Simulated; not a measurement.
# CuPt: a trial structure relaxed, part 2 of 2

Aim: relax CuPt from this start, tungsten carbide type (P-6m2, No. 187), and see where it ends.

DFT PBE, scalar-relativistic, plane waves, PAW.

**4. Full relaxation (candidate A)**

Input file input.yaml:

```yaml
crystal:
  lattice:
    - [2.7423666563, 0.0, 0.0]
    - [-1.3711833282, 2.3749591909, 0.0]
    - [0.0, 0.0, 4.320384799]
  atoms:
    - { symbol: Cu, position: [0.0, 0.0, 0.0] }
    - { symbol: Pt, position: [0.6666666667, 0.3333333333, 0.5] }
basis:
  ecutwfc: 420
kpoints:
  mp_grid: { grid: [24, 24, 14] }
hamiltonian:
  xc: pbe
scf:
  occupations: { method: gaussian, width: 0.1 }
output:
  forces: true
  stress: true
  eigenvalues: true
relax:
  adjacent_minimum: "off"
  f_tol: 0.01
  max_steps: 80
  cell: { stress_tol: 0.05 }
```

Started as:

```console
> dft run input.yaml --threads 1 --pin off --max-ram 2560MiB --backend cpu --events-out ev --progress --plain --runs-dir out
```

What it wrote:

```text
Warning: RAYON_NUM_THREADS=1 ignored (pool sized by the plan → 1); use --threads N
Engine: dft, aarch64-unknown-linux-gnu
Pseudopotentials: kind: paw
Pseudopotential: Cu, paw, valence charge 19, recommended cutoff 420 eV (normal), Cu.paw
Pseudopotential: Pt, paw, valence charge 18, recommended cutoff 420 eV (normal), Pt.paw
Functional definition: PBE
  parameter kappa = 0.804
  parameter beta = 0.06672455060314922
  exchange = pbe_x(kappa = kappa, mu = beta*pi^2/3)
  correlation = pbe_c(beta = beta)
Crystal: 2 atoms, lattice volume = 28.139 Å³
Basis set: ecut = 420 eV, 561 PW (Γ), exchange–correlation on 40×40×60 points (8 copies of the dense FFT grid, shifted against one another)
Bands: 23, of which v1, the nominal top of the filled ones, is band 19 counted from 1 (18 counted from 0)
Symmetry: 12 space group operations
Space group: P-6m2 (ITA 187), of the structure as read, at distance tolerance 3.0e-5 Å
k-points: 488 of 8064 (time reversal used)
Non-local potential: Cu, projectors of the file, l = 0: 3, l = 1: 2, l = 2: 3, l = 3: 1
Non-local potential: Pt, projectors of the file, l = 0: 3, l = 1: 2, l = 2: 2, l = 3: 1
PAW form: soft (Blöchl's): semilocal exchange-correlation on the pseudo side does not see the compensation charge
PAW one-centre angular grid: Cu, 590 points (default); XC on 64 Gauss nodes
PAW one-centre angular grid: Pt, 590 points (default); XC on 64 Gauss nodes
Initial density: superposition of atomic densities (neutral atoms: chi_scale 0, normalization atom), corrected by the library's trained network
Initial wavefunctions: pseudopotential atomic-orbital guess
Functional: x = pbe(κ = 0.804, μ = 0.2195149727645171), c = pbe(β = 0.06672455060314922)
SCF iter   1: F=—  HF=-19148.472592 eV  |F-HF|=—  |Δ(HF+E_count)|=         —  Δρ=9.06e-3  dr2=2.70e-2  ethr=1.77e-3  ⟨swp⟩=5.0  Hψ=42489  notcnv=0
preconditioner: auto → none  [metal: Δε(μ)=0.014 eV  Ē_g=10.371 eV  σ=0.100 eV  W_gap=0.08  n_scr=8 (ndim 8)  ℏωp=32.1 eV  f_vac=0.000  D(μ)=0.90/eV (n_scr^D=2)  sad-step TF]
SCF iter   2: F=—  HF=-19148.472407 eV  |F-HF|=—  |Δ(HF+E_count)|=   1.85e-4  Δρ=6.12e-3  dr2=1.64e-2  ethr=7.29e-5  ⟨swp⟩=1.3  Hψ=15379  notcnv=0
SCF iter   3: F=—  HF=-19148.470162 eV  |F-HF|=—  |Δ(HF+E_count)|=   2.25e-3  Δρ=1.43e-3  dr2=3.63e-4  ethr=4.43e-5  ⟨swp⟩=1.0  Hψ=11183  notcnv=0
SCF iter   4: F=—  HF=-19148.470164 eV  |F-HF|=—  |Δ(HF+E_count)|=   2.00e-6  Δρ=1.05e-3  dr2=1.62e-4  ethr=9.82e-7  ⟨swp⟩=2.0  Hψ=19024  notcnv=0
SCF iter   5: F=—  HF=-19148.470118 eV  |F-HF|=—  |Δ(HF+E_count)|=   4.60e-5  Δρ=9.81e-5  dr2=1.04e-6  ethr=4.39e-7  ⟨swp⟩=2.1  Hψ=15226  notcnv=0
SCF iter   6: F=—  HF=-19148.470114 eV  |F-HF|=—  |Δ(HF+E_count)|=   4.51e-6  Δρ=1.63e-5  dr2=2.61e-8  ethr=2.70e-10  ⟨swp⟩=6.3  Hψ=49191  notcnv=0
SCF iter   7: F=-19148.470114 eV  HF=-19148.470114 eV  |F-HF|=3.03e-9  |Δ(HF+E_count)|=   1.96e-8  Δρ=4.01e-6  dr2=3.73e-9  ethr=7.05e-11  ⟨swp⟩=2.4  Hψ=35190  notcnv=0
SCF 1 converged in 7 iterations: F = -19148.470114 eV  dr2 = 3.73e-9
relax step   1: F+E_penalty+E_count = -19148.47011368 eV  Δ(F+E_penalty+E_count) = +0.000e0 eV  max|allowed force component| = 6.476e-17 eV/Å  Δτ_max = 0.0000 Å  P = -0.262 GPa  Ω = 28.139 Å³  (7 SCF iters, dr2 threshold 1.00e-7 eV, accepted)
Crystal: 2 atoms, lattice volume = 28.054 Å³
Basis set: ecut = 420 eV, 549 PW (Γ), exchange–correlation on 40×40×60 points (8 copies of the dense FFT grid, shifted against one another)
Initial density: handed on by an earlier stage of this run
Initial wavefunctions: those handed on with the density
iter 1 solved again at ethr=6.38e-7 eV; its pass at ethr=3.10e-3 eV (dr2=2.36e-4 eV) is discarded
SCF iter   1: F=—  HF=-19148.471687 eV  |F-HF|=—  |Δ(HF+E_count)|=         —  Δρ=9.55e-4  dr2=1.81e-4  ethr=6.38e-7  ⟨swp⟩=2.1  Hψ=63238  notcnv=0
preconditioner: auto → none  [metal: Δε(μ)=0.014 eV  Ē_g=10.395 eV  σ=0.100 eV  W_gap=0.08  n_scr=8 (ndim 8)  ℏωp=32.1 eV  f_vac=0.000  D(μ)=0.84/eV (n_scr^D=2)]
SCF iter   2: F=—  HF=-19148.471643 eV  |F-HF|=—  |Δ(HF+E_count)|=   4.34e-5  Δρ=4.25e-4  dr2=2.38e-5  ethr=4.89e-7  ⟨swp⟩=2.1  Hψ=15771  notcnv=0
SCF iter   3: F=—  HF=-19148.471642 eV  |F-HF|=—  |Δ(HF+E_count)|=   8.23e-7  Δρ=1.29e-4  dr2=1.87e-6  ethr=6.42e-8  ⟨swp⟩=2.3  Hψ=16349  notcnv=0
iter 4 did not close the SCF: its close was put off for the readings that it lacked (scf_convergence_deferred on its scf_iter line)
SCF iter   4: F=-19148.471642 eV  HF=-19148.471642 eV  |F-HF|=6.62e-9  |Δ(HF+E_count)|=   3.03e-7  Δρ=3.41e-5  dr2=1.12e-7  ethr=5.07e-9  ⟨swp⟩=2.1  Hψ=16690  notcnv=0
iter 5 did not close the SCF: its close was put off for the readings that it lacked (scf_convergence_deferred on its scf_iter line)
SCF iter   5: F=-19148.471642 eV  HF=-19148.471642 eV  |F-HF|=3.42e-10  |Δ(HF+E_count)|=   2.79e-8  Δρ=3.40e-6  dr2=9.54e-10  ethr=3.04e-10  ⟨swp⟩=1.8  Hψ=16959  notcnv=0
SCF iter   6: F=-19148.471642 eV  HF=-19148.471642 eV  |F-HF|=3.64e-12  |Δ(HF+E_count)|=  4.69e-10  Δρ=4.23e-7  dr2=2.14e-11  ethr=2.58e-12  ⟨swp⟩=1.9  Hψ=30263  notcnv=0
SCF 2 converged in 6 iterations: F = -19148.471642 eV  dr2 = 2.14e-11
relax step   2: F+E_penalty+E_count = -19148.47164199 eV  Δ(F+E_penalty+E_count) = -1.528e-3 eV  max|allowed force component| = 8.674e-17 eV/Å  Δτ_max = 0.0000 Å  P = +0.412 GPa  Ω = 28.054 Å³  energy of the carried Pulay correction = +5.482e-5 eV  (6 SCF iters, dr2 threshold 2.00e-7 eV, accepted)
Crystal: 2 atoms, lattice volume = 28.177 Å³
iter 1 solved again at ethr=3.28e-7 eV; its pass at ethr=3.10e-3 eV (dr2=1.21e-4 eV) is discarded
SCF iter   1: F=—  HF=-19148.471635 eV  |F-HF|=—  |Δ(HF+E_count)|=         —  Δρ=7.19e-4  dr2=1.38e-4  ethr=3.28e-7  ⟨swp⟩=3.0  Hψ=53929  notcnv=0
preconditioner: auto → none  [metal: Δε(μ)=0.010 eV  Ē_g=10.363 eV  σ=0.100 eV  W_gap=0.06  n_scr=8 (ndim 8)  ℏωp=32.1 eV  f_vac=0.000  D(μ)=0.85/eV (n_scr^D=2)]
SCF iter   2: F=—  HF=-19148.471592 eV  |F-HF|=—  |Δ(HF+E_count)|=   4.32e-5  Δρ=2.07e-4  dr2=1.00e-5  ethr=3.28e-7  ⟨swp⟩=2.1  Hψ=15618  notcnv=0
SCF iter   3: F=—  HF=-19148.471589 eV  |F-HF|=—  |Δ(HF+E_count)|=   2.38e-6  Δρ=9.08e-5  dr2=1.82e-6  ethr=2.71e-8  ⟨swp⟩=2.0  Hψ=17651  notcnv=0
iter 4 did not close the SCF: its close was put off for the readings that it lacked (scf_convergence_deferred on its scf_iter line)
SCF iter   4: F=-19148.471589 eV  HF=-19148.471589 eV  |F-HF|=3.73e-8  |Δ(HF+E_count)|=   3.51e-7  Δρ=1.99e-5  dr2=7.09e-8  ethr=4.92e-9  ⟨swp⟩=2.4  Hψ=15526  notcnv=0
iter 5 did not close the SCF: its close was put off for the readings that it lacked (scf_convergence_deferred on its scf_iter line)
SCF iter   5: F=-19148.471589 eV  HF=-19148.471589 eV  |F-HF|=2.18e-10  |Δ(HF+E_count)|=   2.43e-9  Δρ=3.73e-6  dr2=1.63e-9  ethr=1.92e-10  ⟨swp⟩=1.5  Hψ=14381  notcnv=0
SCF iter   6: F=-19148.471589 eV  HF=-19148.471589 eV  |F-HF|=3.64e-12  |Δ(HF+E_count)|=  2.95e-10  Δρ=3.32e-7  dr2=1.19e-11  ethr=4.40e-12  ⟨swp⟩=1.7  Hψ=32097  notcnv=0
SCF 3 converged in 6 iterations: F = -19148.471589 eV  dr2 = 1.19e-11
relax step   3: F+E_penalty+E_count = -19148.47158879 eV  Δ(F+E_penalty+E_count) = +5.321e-5 eV  max|allowed force component| = 5.725e-17 eV/Å  Δτ_max = 0.0000 Å  P = -0.404 GPa  Ω = 28.177 Å³  energy of the carried Pulay correction = -1.674e-5 eV  (6 SCF iters, dr2 threshold 2.00e-7 eV, accepted)
Crystal: 2 atoms, lattice volume = 28.116 Å³
iter 1 solved again at ethr=8.15e-8 eV; its pass at ethr=3.10e-3 eV (dr2=3.01e-5 eV) is discarded
SCF iter   1: F=—  HF=-19148.471730 eV  |F-HF|=—  |Δ(HF+E_count)|=         —  Δρ=3.48e-4  dr2=3.36e-5  ethr=8.15e-8  ⟨swp⟩=2.9  Hψ=53464  notcnv=0
preconditioner: auto → none  [metal: Δε(μ)=0.014 eV  Ē_g=10.377 eV  σ=0.100 eV  W_gap=0.08  n_scr=8 (ndim 8)  ℏωp=32.1 eV  f_vac=0.000  D(μ)=0.85/eV (n_scr^D=2)]
SCF iter   2: F=—  HF=-19148.471711 eV  |F-HF|=—  |Δ(HF+E_count)|=   1.88e-5  Δρ=1.01e-4  dr2=2.48e-6  ethr=8.15e-8  ⟨swp⟩=2.1  Hψ=15515  notcnv=0
SCF iter   3: F=—  HF=-19148.471711 eV  |F-HF|=—  |Δ(HF+E_count)|=   5.85e-7  Δρ=4.30e-5  dr2=4.38e-7  ethr=6.70e-9  ⟨swp⟩=2.0  Hψ=17986  notcnv=0
iter 4 did not close the SCF: its close was put off for the readings that it lacked (scf_convergence_deferred on its scf_iter line)
SCF iter   4: F=-19148.471711 eV  HF=-19148.471711 eV  |F-HF|=9.25e-9  |Δ(HF+E_count)|=   8.79e-8  Δρ=9.68e-6  dr2=1.74e-8  ethr=1.18e-9  ⟨swp⟩=2.5  Hψ=15494  notcnv=0
iter 5 did not close the SCF: its close was put off for the readings that it lacked (scf_convergence_deferred on its scf_iter line)
SCF iter   5: F=-19148.471711 eV  HF=-19148.471711 eV  |F-HF|=5.82e-11  |Δ(HF+E_count)|=  2.91e-10  Δρ=1.76e-6  dr2=3.64e-10  ethr=4.70e-11  ⟨swp⟩=1.5  Hψ=14549  notcnv=0
SCF iter   6: F=-19148.471711 eV  HF=-19148.471711 eV  |F-HF|=3.64e-12  |Δ(HF+E_count)|=  5.82e-11  Δρ=1.76e-7  dr2=3.44e-12  ethr=1.00e-12  ⟨swp⟩=1.1  Hψ=30826  notcnv=0
SCF 4 converged in 6 iterations: F = -19148.471711 eV  dr2 = 3.44e-12
relax step   4: F+E_penalty+E_count = -19148.47171065 eV  Δ(F+E_penalty+E_count) = -1.219e-4 eV  max|allowed force component| = 3.701e-17 eV/Å  Δτ_max = 0.0000 Å  P = -0.002 GPa  Ω = 28.116 Å³  energy of the carried Pulay correction = +1.860e-5 eV  (6 SCF iters, dr2 threshold 2.00e-7 eV, accepted)
Initial wavefunctions: pseudopotential atomic-orbital guess (no wavefunctions were taken with the density)
iter 1 solved again at ethr=7.24e-9 eV; its pass at ethr=3.10e-3 eV (dr2=2.68e-6 eV) is discarded
SCF iter   1: F=—  HF=-19148.471650 eV  |F-HF|=—  |Δ(HF+E_count)|=         —  Δρ=2.49e-4  dr2=3.72e-7  ethr=7.24e-9  ⟨swp⟩=4.1  Hψ=79553  notcnv=0
preconditioner: auto → none  [metal: Δε(μ)=0.012 eV  Ē_g=10.379 eV  σ=0.100 eV  W_gap=0.07  n_scr=8 (ndim 8)  ℏωp=32.1 eV  f_vac=0.000  D(μ)=0.84/eV (n_scr^D=2)]
SCF iter   2: F=—  HF=-19148.471680 eV  |F-HF|=—  |Δ(HF+E_count)|=   2.96e-5  Δρ=1.24e-4  dr2=9.26e-8  ethr=1.00e-9  ⟨swp⟩=1.0  Hψ=11224  notcnv=0
SCF iter   3: F=—  HF=-19148.471691 eV  |F-HF|=—  |Δ(HF+E_count)|=   1.16e-5  Δρ=5.13e-6  dr2=4.30e-9  ethr=2.50e-10  ⟨swp⟩=1.0  Hψ=11227  notcnv=0
SCF iter   4: F=—  HF=-19148.471691 eV  |F-HF|=—  |Δ(HF+E_count)|=  1.71e-10  Δρ=8.23e-7  dr2=1.30e-10  ethr=1.16e-11  ⟨swp⟩=2.2  Hψ=17341  notcnv=0
iter 5 did not close the SCF: its close was put off for the readings that it lacked (scf_convergence_deferred on its scf_iter line)
SCF iter   5: F=-19148.471691 eV  HF=-19148.471691 eV  |F-HF|=0.00e0  |Δ(HF+E_count)|=  2.18e-11  Δρ=1.93e-7  dr2=4.41e-12  ethr=1.00e-12  ⟨swp⟩=1.4  Hψ=11575  notcnv=0
SCF iter   6: F=-19148.471691 eV  HF=-19148.471691 eV  |F-HF|=0.00e0  |Δ(HF+E_count)|=  7.28e-12  Δρ=2.89e-8  dr2=1.09e-13  ethr=1.00e-12  ⟨swp⟩=4.0  Hψ=47380  notcnv=0
SCF 5 converged in 6 iterations: F = -19148.471691 eV  dr2 = 1.09e-13
relax step   5: F+E_penalty+E_count = -19148.47169131 eV  Δ(F+E_penalty+E_count) = +1.934e-5 eV  max|allowed force component| = 3.701e-17 eV/Å  Δτ_max = 0.0000 Å  P = -0.002 GPa  Ω = 28.116 Å³  stress off target by 8.89e-3 GPa  SCF on the basis re-selected at this cell (its energy is not comparable with the rows above)  (6 SCF iters)
basis re-selected at this cell: Δ(F+E_penalty+E_count) = +1.934e-5 eV, ΔP = +0.000 GPa vs the last step (what re-selecting the basis moved, of the pressure what is left beyond the Pulay correction that the steps carried, after the strain that the cell walked since its last selection, with what the two solves' SCF thresholds leave and, on support functions, any second-order correction that the steps lacked; it is no measure of the basis error at this ecutwfc). This SCF's stress stands 8.89e-3 GPa from its target on what of the cell is left free (relax.cell.stress_tol is 5.00e-2 GPa) and its largest allowed force component is 3.70e-17 eV/Å (relax.f_tol is 1.00e-2 eV/Å): within both
SCF converged after 6 iterations
Free energy (F): -19148.471691 eV
Harris-Foulkes:  -19148.471691 eV  (|F-HF|=0.00e0)
Internal energy: -19148.467473 eV  (E = F + TS)
E sigma→0 (E₀):  -19148.469582 eV
Entropy (-TS):   -0.004219 eV (-2.109 meV/atom)
Fermi energy:    19.170605 eV
--- Per-component energies (eV) ---
  E_band       = -502.575368
  E_kinetic    = 937.373416
  E_local      = -5749.938034  (includes V_loc(G=0)·N_el)
  E_nonlocal   = 593.577298
  E_hartree    = 2440.663680
  E_xc         = -350.865680
  E_vxc        = -417.763957  (∫ρ·V_xc dr)
  E_paw        = -11120.504525  (= ΣΔE_a)
  E_vpaw       = -747.151940  (= ΣTr[D̂ρ^β])
  E_aug_tail   = 0.000479  (compensation charges beyond the density's cutoff)
  E_ewald      = -5898.774108
  E_smearing   = -0.004219  (= −TS)
  E_closure    = 0.000000  (closes the sum)
  Σ components = -19148.471691   (vs F -19148.471691, Δ=0.00e0)
--- Forces (eV/Å), atoms counted from 1 ---
  atom   1  Cu    -0.00000000     0.00000000    -0.00000000
  atom   2  Pt     0.00000000    -0.00000000     0.00000000
  max |Σ_I F_I| component: 3.70e-17 eV/Å
--- Stress (GPa, compression-positive) ---
        0.001940      -0.000000      -0.000000
       -0.000000       0.001940       0.000000
       -0.000000       0.000000      -0.008893
  P = ⅓ Tr σ = -0.0017 GPa (-0.017 kbar)
--- Band table (eV; the first three rows and the last of 488) ---
  k-point 0: bands = ["-92.7698", "-79.0834", "-50.1708", "-50.1262", "-50.1262", "-33.1741", "-33.1741", "-33.1558", "9.7850", "13.1545", "15.8590", "15.8590", "16.6590", "16.9719", "16.9719", "17.1290", "17.1290", "18.6416", "18.6416", "18.9894", "24.5081", "34.9299", "38.7355"]
  k-point 1: bands = ["-92.7698", "-79.0834", "-50.1708", "-50.1262", "-50.1262", "-33.1741", "-33.1741", "-33.1559", "9.8279", "13.1554", "15.8493", "15.8493", "16.6456", "16.9501", "16.9501", "17.1641", "17.1641", "18.6400", "18.6400", "18.7477", "24.8318", "34.9213", "38.6908"]
  k-point 2: bands = ["-92.7698", "-79.0834", "-50.1708", "-50.1262", "-50.1262", "-33.1741", "-33.1741", "-33.1562", "9.9540", "13.1554", "15.8239", "15.8239", "16.6032", "16.9034", "16.9034", "17.2479", "17.2479", "18.1653", "18.6338", "18.6338", "25.6649", "34.8991", "37.9888"]
  k-point 487: bands = ["-92.7660", "-79.0520", "-50.1659", "-50.1525", "-50.1523", "-33.4740", "-33.4728", "-33.0940", "14.5026", "14.9298", "15.3171", "15.3938", "15.4380", "16.6173", "17.1193", "17.2769", "18.0592", "18.6978", "22.9932", "25.1226", "25.5532", "25.8528", "26.7091"]
--- Relaxed structure (4 steps of the walk, 4 accepted, 1 SCFs on fresh bases) ---
  F+E_penalty+E_count = -19148.47169131 eV   max|allowed force component| = 3.701e-17 eV/Å   (the final SCF, on the basis selected at the relaxed cell)
  cell:  # Å, volume = 28.1163 Å³
    - [2.731132407515381, 2.874925345834599e-11, -7.177365602302759e-33]
    - [-1.365566203782588, 2.365230045992899, 7.799373118043561e-33]
    - [-1.1307379767652212e-32, 7.659837907119237e-33, 4.352526767909048]
  atoms:
    - { symbol: Cu, position: [-2.7755575615628914e-17, -1.0812424071635397e-34, 0.0] }
    - { symbol: Pt, position: [0.6666666666666666, 0.33333333333333337, 0.5000000000000001] }
```

Run time: 2.9 min. Hardware: 1 thread of Arm Neoverse V1, shared host; peak memory 0.6 GiB.

Relaxation path:

```
step  E - E(step 1) (eV/cell)  largest force component (eV/Å)  pressure (GPa)  volume (Å³)
   1                   0.0000                          0.0000           -0.26        28.14
   2                  -0.0015                          0.0000            0.41        28.05
   3                  -0.0015                          0.0000           -0.40        28.18
   4                  -0.0016                          0.0000            0.00        28.12
   5                  -0.0016                          0.0000            0.00        28.12
```

Step 1 is the start. Step 5 repeats the geometry before it on a plane-wave basis chosen anew for that cell, so its energy need not be comparable with the rows above.

|  | before | after | change |
| --- | --- | --- | --- |
| a (Å) | 2.742 | 2.731 | -0.4 % |
| b (Å) | 2.742 | 2.731 | -0.4 % |
| c (Å) | 4.320 | 4.353 | +0.7 % |
| volume (Å³/atom) | 14.07 | 14.06 | -0.1 % |
| shortest distance (Å) | 2.678 | 2.687 | +0.3 % |
| space group (0.01 Å) | P-6m2 | P-6m2 | same |

Forces and stress were held to the start's 12 operations: a distortion of lower symmetry was not tested.

**5. Changed: mp_grid.shift [0.5, 0.5, 0.5], occupations.method methfessel_paxton, occupations.width 0.05**

Input file input.yaml:

```yaml
crystal:
  lattice:
    - [2.7311324075, 0.0, 0.0]
    - [-1.3655662038, 2.365230046, 0.0]
    - [0.0, 0.0, 4.3525267679]
  atoms:
    - { symbol: Cu, position: [0.0, 0.0, 0.0] }
    - { symbol: Pt, position: [0.6666666667, 0.3333333333, 0.5] }
basis:
  ecutwfc: 420
kpoints:
  mp_grid: { grid: [24, 24, 14], shift: [0.5, 0.5, 0.5] }
hamiltonian:
  xc: pbe
scf:
  occupations: { method: methfessel_paxton, width: 0.05 }
output:
  forces: true
  eigenvalues: true
  stress: true
```

Started as:

```console
> dft run input.yaml --threads 1 --pin off --max-ram 2560MiB --backend cpu --events-out ev --progress --plain --runs-dir out
```

What it wrote (excerpt; [...] marks lines left out):

```text
Warning: crystal.symmetry: narrowed to the stabiliser of the k-point mesh — unitary ops 12 → 4; excluded 8 operations that carry a point of the 24×24×14 mesh (shift [0.5, 0.5, 0.5]) off the mesh (the run samples exactly the mesh kpoints.mp_grid names, as under crystal.symmetry.detect: [...]
Warning: RAYON_NUM_THREADS=1 ignored (pool sized by the plan → 1); use --threads N
[...]
[... 4 set-up lines as earlier in the session ...]
[...]
Crystal: 2 atoms, lattice volume = 28.116 Å³
Basis set: ecut = 420 eV, 549 PW (Γ), exchange–correlation on 40×40×60 points (8 copies of the dense FFT grid, shifted against one another)
Bands: 23, of which v1, the nominal top of the filled ones, is band 19 counted from 1 (18 counted from 0)
Symmetry: 4 space group operations
k-points: 1092 of 8064 (time reversal used)
[...]
SCF iter   1: F=—  HF=-19148.473057 eV  |F-HF|=—  |Δ(HF+E_count)|=         —  Δρ=1.01e-2  dr2=3.57e-2  ethr=1.77e-3  ⟨swp⟩=5.8  Hψ=98760  notcnv=0
[...]
SCF iter   7: F=-19148.469367 eV  HF=-19148.469367 eV  |F-HF|=1.59e-9  |Δ(HF+E_count)|=   1.86e-8  S|Δr|=    0.00e0  Δρ=3.13e-6  dr2=2.03e-9  ethr=7.83e-11  ⟨swp⟩=2.5  Hψ=88975  notcnv=0
[...]
SCF converged after 7 iterations
Stability not checked: this state was not tested for a lower state beside it, because cold or Methfessel-Paxton smearing, or corrected tetrahedra, fill the levels in a way that the test cannot read (fill_not_monotonic; see scf.lower_state_search)
Free energy (F): -19148.469367 eV
[...]
E sigma→0 (E₀):  -19148.469359 eV
Entropy (-TS):   -0.000031 eV (-0.016 meV/atom)
Fermi energy:    19.189421 eV
[...]
--- Forces (eV/Å), atoms counted from 1 ---
  atom   1  Cu     0.00374560    -0.00216252    -0.00000000
  atom   2  Pt    -0.00374509     0.00216223    -0.00000000
[...]
--- Stress (GPa, compression-positive) ---
       -0.304469       0.122333      -0.000000
        0.122333      -0.163211       0.000000
       -0.000000       0.000000       0.256620
  P = ⅓ Tr σ = -0.0704 GPa (-0.704 kbar)
--- Band table (eV; the first three rows and the last of 1092) ---
[... band rows left out ...]
[...]
```

Wall time 75 s (1 thread of Arm Neoverse V1, shared host); peak memory 0.89 GiB.

| run | ending | energy change | pressure (GPa) | gap (eV) | force (eV/Å) | cycles | time |
| --- | --- | --- | --- | --- | --- | --- | --- |
| step 4 | converged | 0 | 0.0 | 0.00 | 0.00 | - | 2.9 min |
| variant | converged | +0.1 meV/atom (σ→0) | -0.1 | 0.00 | 0.00 | 7 | 75 s |

Changing the k-point mesh and smearing leaves the energy as it was (+0.1 meV/atom).

**6. Results**

The summary covers parts 1 to 2.

Formation energies count from the elements, computed with the same settings in runs not shown here.

Rows marked E are candidates relaxed earlier by the same steps.

```
candidate                                   start  space group at the end  atoms  volume (Å³/atom)  energy above the lowest (meV/atom)  gap on the mesh (eV)  formation energy (eV/atom)
        A  tungsten carbide type (P-6m2, No. 187)                   P-6m2      2             14.06                                 0.0                  0.00                      -0.138
       E1        FeSi (B20) type (P2_13, No. 198)                   P2_13      8             14.21                               127.1                  0.00                      -0.011
```

What this shows: The lowest is A, in P-6m2; E1 follows 127 meV/atom higher. Other structures, not tried here, may lie lower. With -0.14 eV/atom the lowest lies under the elements, which doesn't yet make it stable against other compounds of them. Spin-orbit coupling is left out for Pt.
